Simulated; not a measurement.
An input:

```yaml
crystal:
  lattice:
    - [4.4712780701, 0.0, 0.0]
    - [-2.2356390351, 3.8722403961, 0.0]
    - [0.0, 0.0, 2.4838010059]
  atoms:
    - { symbol: W, position: [0.0, 1.0, 0.0] }
    - { symbol: W, position: [0.3333333333, 0.6666666667, 0.5] }
    - { symbol: W, position: [0.6666666667, 0.3333333333, 0.5] }
hamiltonian:
  xc: r2scan
  pseudopotentials:
    kind: paw
    paw:
      W: "pseudopotentials/W.paw"
basis:
  ecutwfc: 500
  fft_grid_basis: typed
kpoints:
  mp_grid: { grid: [9, 9, 14], shift: [0, 0, 0] }
magnetization:
  spin_polarized: false
scf:
  occupations: { method: fermi_dirac, width: 0.1 }
  lower_state_search: "off"
output:
  stress: true
```

and its output:

```
Engine: dft, x86_64-unknown-linux-gnu
Pseudopotentials: kind: paw
Pseudopotential: W, paw, valence charge 14, recommended cutoff 500 eV (meta_gga) 
Functional definition: r2SCAN
  parameter k0 = 0.174
  parameter k1 = 0.065
  parameter a1 = 4.9479
  exchange = r2scan_x(k0 = k0, k1 = k1, a1 = a1)
  correlation = r2scan_c
Crystal: 3 atoms, lattice volume = 43.004 Å³
Basis set: ecut = 500 eV, 1083 PW (Γ), exchange–correlation on 144×144×80 points (64 copies of the dense FFT grid, shifted against one another)
Bands: 26, of which v1, the nominal top of the filled ones, is band 21 counted from 1 (20 counted from 0)
Symmetry: 24 space group operations
Space group: P6/mmm (ITA 191), of the structure as read, at distance tolerance 3.5e-5 Å
k-points: 96 of 1134
Non-local potential: W, projectors of the file, l = 0: 3, l = 1: 2, l = 2: 2, l = 3: 1
PAW form: soft (Blöchl's): semilocal exchange-correlation on the pseudo side does not see the compensation charge
PAW frozen core: W, regenerated for the run's functional (the file was generated under x = pbe(κ = 0.804, μ = 0.2195149727645171), c = pbe(β = 0.06672455060314922))
PAW one-centre angular grid: W, 590 points (default); XC on 160 Gauss nodes
Initial density: superposition of atomic densities (neutral atoms: chi_scale 0, normalization atom), corrected by the library's trained network
Initial wavefunctions: pseudopotential atomic-orbital guess
Functional: x = r2scan, c = r2scan; τ floored in thin density (d = 2e-4 eV/Å³)
SCF iter   1: F=-31189.331163 eV  HF=-31189.253513 eV  |F-HF|=7.76e-2  |Δ(HF+E_count)|=         —  Δρ=1.11e-2  dr2=3.29e-2  dr2_τ=2.06e-1  ethr=1.77e-3  ⟨swp⟩=5.2  Hψ=11405  notcnv=0
SCF iter   2: F=-31189.345847 eV  HF=-31189.344307 eV  |F-HF|=1.54e-3  |Δ(HF+E_count)|=   9.08e-2  Δρ=6.76e-3  dr2=8.29e-3  dr2_τ=1.12e-3  ethr=7.84e-5  ⟨swp⟩=2.1  Hψ=4650  notcnv=0
SCF iter   3: F=-31189.309157 eV  HF=-31189.354255 eV  |F-HF|=4.51e-2  |Δ(HF+E_count)|=   9.95e-3  Δρ=6.47e-3  dr2=4.94e-2  dr2_τ=3.34e-3  ethr=1.97e-5  ⟨swp⟩=2.2  Hψ=4636  notcnv=0  recentre
SCF iter   4: F=-31189.347200 eV  HF=-31189.347124 eV  |F-HF|=7.57e-5  |Δ(HF+E_count)|=   7.13e-3  Δρ=8.19e-4  dr2=1.48e-4  dr2_τ=2.56e-5  ethr=1.97e-5  ⟨swp⟩=2.0  Hψ=3922  notcnv=0
SCF iter   5: F=-31189.347211 eV  HF=-31189.347199 eV  |F-HF|=1.14e-5  |Δ(HF+E_count)|=   7.56e-5  Δρ=2.40e-4  dr2=1.13e-5  dr2_τ=2.72e-6  ethr=3.53e-7  ⟨swp⟩=2.0  Hψ=3786  notcnv=0
SCF iter   6: F=-31189.347213 eV  HF=-31189.347213 eV  |F-HF|=7.21e-8  |Δ(HF+E_count)|=   1.36e-5  Δρ=2.63e-5  dr2=2.72e-7  dr2_τ=6.39e-8  ethr=2.68e-8  ⟨swp⟩=2.0  Hψ=4284  notcnv=0
SCF iter   7: F=-31189.347213 eV  HF=-31189.347213 eV  |F-HF|=3.09e-9  |Δ(HF+E_count)|=   8.34e-8  Δρ=5.72e-6  dr2=9.85e-9  dr2_τ=2.19e-9  ethr=2.38e-10  ⟨swp⟩=5.0  Hψ=8486  notcnv=0
SCF 1 converged in 7 iterations: F = -31189.347213 eV  dr2 = 9.85e-9
SCF converged after 7 iterations
Free energy (F): -31189.347213 eV
Harris-Foulkes:  -31189.347213 eV  (|F-HF|=3.09e-9)
Internal energy: -31189.250006 eV  (E = F + TS)
E sigma→0 (E₀):  -31189.298610 eV
Entropy (-TS):   -0.097207 eV (-32.402 meV/atom)
Fermi energy:    24.993636 eV
--- Per-component energies (eV) ---
  E_band       = -176.045257
  E_kinetic    = 1372.959057
  E_local      = -1616.620378  (includes V_loc(G=0)·N_el)
  E_nonlocal   = 8.592938
  E_hartree    = 604.639443
  E_xc         = -753.087037
  E_vxc        = -788.837765  (∫ρ·V_xc dr)
  E_paw        = -25782.198224  (= ΣΔE_a)
  E_vpaw       = -402.514620  (= ΣTr[D̂ρ^β])
  E_aug_tail   = -0.000133  (compensation charges beyond the density's cutoff)
  E_vtau       = 41.095716  (kinetic-family band-sum trace: ∫τ·v_τ [+ j·A + Jᵃ·Aᵃ] dr)
  E_ewald      = -5021.771826
  E_core_change = -1.763846  (= ΣΔE_core)
  E_smearing   = -0.097207  (= −TS)
  E_closure    = 0.000000  (closes the sum)
  Σ components = -31189.347213   (vs F -31189.347213, Δ=0.00e0)
--- Stress (GPa, compression-positive) ---
       47.455932       0.000000       0.000000
        0.000000      47.455932       0.000000
        0.000000       0.000000      49.942091
  P = ⅓ Tr σ = 48.2847 GPa (482.847 kbar)
```

Launched by

```sh
dft run input.yaml --threads 1 --pin off --max-ram 3584MiB --backend cpu --events-out ev --progress --plain --runs-dir out
```

On 1 thread of Intel(R) Xeon(R) Platinum 8259CL CPU @ 2.50GHz (Skylake/Cascade Lake) (shared host) this took about 21 s of wall time and 19 s of CPU time.
